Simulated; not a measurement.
The cell is an ordered 4-atom cell of AlGaAs2 on the rocksalt lattice (P4/mmm); cell and atoms were relaxed with r2SCAN. The symmetry is P4/mmm (No. 123, tetragonal); conventional cell a = 3.747 Å, c = 5.300 Å, 18.60 Å³ an atom. Al has 6 As at 2.65 Å; As has 4 Ga at 2.65 Å and 2 Al at 2.65 Å; Ga has 6 As at 2.65 Å; As has 4 Al at 2.65 Å and 2 Ga at 2.65 Å.

The questions ask for values computed with an electronic-structure code on this geometry. No magnetic order and no zero-point or thermal motion; the cell was built from a prototype and may be hypothetical.

Q: Is there a gap with r2SCAN, and of what kind?

A: r2SCAN gives no gap: the lowest nominally empty band dips 3.21 eV below the top of the last filled one (its bottom at M, the top at Γ–X (0.70 of the way from Γ)), so the cell is a metal or semimetal at this level.

Q: How does the gap change from r2SCAN to PBE (8×8×6)?

A: PBE gives no gap: the lowest nominally empty band dips 3.08 eV below the top of the last filled one (its bottom at M, the top at Γ–X (0.70 of the way from Γ)), so the cell is a metal or semimetal at this level.

Q: What does PBE+SOC give for the gap (8×8×6 mesh)?

A: With PBE+SOC the bands overlap by 3.01 eV (counted from 1, band 46 peaks at Γ–X (0.70 of the way from Γ) and band 47 bottoms out at M): no gap. Spin-orbit coupling itself accounts for +0.07 eV.

Q: What do these levels agree on?

A: No level opens a gap, but no hybrid is among them, and semilocal functionals can close a real gap.

Only the levels marked +SOC include spin-orbit coupling.

Where an edge lies off the special points, it is a point of the mesh or the k point where a search put PBE's edge or least direct gap, reused for the other functionals, whose own edges may lie a little apart.

Timing: 5 timed runs behind this (inputs of 4 atoms) took 7.2 to 36 s of wall time each (median 12 s), on 2 threads of Arm Neoverse V1. Of these: PBE band structure, 7.2 s; PBE relaxation, 12 s; r2SCAN single point, 12 s; r2SCAN relaxation, 19 s. Launch command: `dft run input.yaml --threads 2 --pin off --max-ram 2211MiB --backend cpu --events-out ev --progress --plain --runs-dir out`. Each time covers all that its run computed. The hosts were shared with other jobs. The program was a development build.
